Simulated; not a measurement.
Method: DFT PBE, scalar-relativistic, plane waves, PAW. All cells share a 420 eV cutoff and Γ-centred k meshes spaced at most about 0.3 Å⁻¹ (about 0.25 or finer for metals, 2π included). Spin is collinear in cells that carry moments; the others ran without spin or lost their moments.

All energies are static (0 K, no zero-point motion).

**Question.** Order these relaxed structures of C3N2 by energy, lowest first, with the energy over the lowest of them.
1.
(no moments)
```cif
data_structure
_symmetry_space_group_name_H-M 'P-3m1'
_symmetry_Int_Tables_number 164
_cell_length_a 2.5288
_cell_length_b 2.5288
_cell_length_c 5.1553
_cell_angle_alpha 90.000
_cell_angle_beta 90.000
_cell_angle_gamma 120.000
_cell_volume 28.55
loop_
_atom_site_label
_atom_site_type_symbol
_atom_site_symmetry_multiplicity
_atom_site_Wyckoff_symbol
_atom_site_fract_x
_atom_site_fract_y
_atom_site_fract_z
_atom_site_occupancy
C1 C 2 d 0.33333 0.66667 0.44865 1
C2 C 1 a 0.00000 0.00000 0.00000 1
N1 N 2 d 0.33333 0.66667 0.16781 1
```

2.
(no moments)
```cif
data_structure
_symmetry_space_group_name_H-M 'R-3m:H'
_symmetry_Int_Tables_number 166
_cell_length_a 2.3389
_cell_length_b 2.3389
_cell_length_c 28.2501
_cell_angle_alpha 90.000
_cell_angle_beta 90.000
_cell_angle_gamma 120.000
_cell_volume 133.84
loop_
_atom_site_label
_atom_site_type_symbol
_atom_site_symmetry_multiplicity
_atom_site_Wyckoff_symbol
_atom_site_fract_x
_atom_site_fract_y
_atom_site_fract_z
_atom_site_occupancy
C1 C 3 a 0.00000 0.00000 0.00000 1
C2 C 6 c 0.00000 0.00000 0.24839 1
N1 N 6 c 0.33333 0.66667 0.09591 1
```

3.
(parallel moments up to 2.0 μB)
```cif
data_structure
_symmetry_space_group_name_H-M 'Pmmm'
_symmetry_Int_Tables_number 47
_cell_length_a 2.5021
_cell_length_b 6.6490
_cell_length_c 7.6095
_cell_angle_alpha 90.000
_cell_angle_beta 90.000
_cell_angle_gamma 90.000
_cell_volume 126.60
loop_
_atom_site_label
_atom_site_type_symbol
_atom_site_symmetry_multiplicity
_atom_site_Wyckoff_symbol
_atom_site_fract_x
_atom_site_fract_y
_atom_site_fract_z
_atom_site_occupancy
C1 C 1 c 0.00000 0.00000 0.50000 1
C2 C 1 b 0.50000 0.00000 0.00000 1
C3 C 1 a 0.00000 0.00000 0.00000 1
N1 N 1 d 0.50000 0.00000 0.50000 1
N2 N 1 h 0.50000 0.50000 0.50000 1
```

**Answer.** 1 (0 meV/atom), 2 (440 meV/atom), 3 (714 meV/atom). Forms: cell 1 P-3m1; cell 2 R-3m; cell 3 Pmmm. Counting N atoms around C (those within 1.25 times the shortest such distance or 1.15 times the sum of covalent radii; the shortest distance is added where it exceeds 1.18 times the sum of covalent radii; a slash parts the counts of unlike sites): cell 1 has C 1/6; cell 2 has C 3/6 from 3.0 Å; cell 3 has C 2/4 from 4.0 Å/2+4 from 3.8 Å. Cell 1 holds C–C nets (shortest 1.55 Å); cell 3 holds C–C chains (shortest 1.25 Å) (bonds between like non-metal atoms; other contacts aren't counted). All come from invented guesses. Even the lowest of the cells shown lies +1.15 eV/atom against the elements.

No dispersion correction is applied, so the spacing and binding between layers, chains or molecules are poorly described (R-3m, Pmmm), and this can change margins and order among such cells. The magnetic state reached may not be the lowest. Cells relaxed within their symmetry can be saddle points. Some structure types and database cells were kept out of the candidates from the start, so a known form may be missing.
